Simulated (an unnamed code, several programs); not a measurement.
ZnSiP2, ordered on the zincblende lattice (R3m) with 4 atoms a cell, relaxed with r2SCAN in the unnamed code (plane waves, PAW): it is trigonal, R3m (No. 160); conventional cell a = 3.785 Å, c = 18.494 Å, 19.12 Å³ an atom. Zn is surrounded by 4 P at 2.28–2.43 Å; Si is surrounded by 4 P at 2.17–2.37 Å; P is surrounded by 1 Si at 2.17 Å and 3 Zn at 2.28 Å; P is surrounded by 3 Si at 2.37 Å and 1 Zn at 2.43 Å. The cell was then scaled with its shape and fractional coordinates held, which makes it stiffer than a relaxed compression. The calculation is spin-unpolarised, and the structure need not be a phase that has been made.

```
V (Å³/atom)  E (meV/atom)
     17.974         21.83
     18.548          5.14
     19.121          0.00
     20.268         17.61
```

Question: Pass a cubic E = c₀ + c₁u + c₂u² + c₃u³, with u = V − 18.978 Å³, through these points.

Answer: c₀ = 0.30, c₁ = -4.274, c₂ = 15.623, c₃ = -1.4769 (meV and Å³).

Question: Where is the minimum, and what bulk modulus follows?

Answer: dE/du = 0 at u = +0.140, so V₀ = 19.12 Å³. B = V₀ d²E/dV² = 19.12 × (2c₂ + 6c₃u) = 19.12 × 30.009 = 574 meV/Å³, and 1 meV/Å³ is 0.16022 GPa: 92 GPa. A third-order Birch-Murnaghan fit to all five points gives 19.12 Å³ and 91 GPa.

Question: Predict the energy and the pressure at the withheld volume, 19.695 Å³.

Answer: With u = +0.717: E ≈ 4.72 meV and P = −dE/dV ≈ -2.54 GPa. The run gives 4.69 meV and, from its stress, -2.54 GPa.

Run times: 5 of the runs behind this (r2SCAN single point; inputs of 4 atoms) took 12 to 15 s of wall time each (median 12 s), on 2 threads of Arm Neoverse N1. Launch command: `dft run input.yaml --threads 2 --pin off --max-ram 2764MiB --backend cpu --events-out ev --progress --plain --runs-dir out`. The hosts were shared, so the times are rough. The unnamed code was a development build.
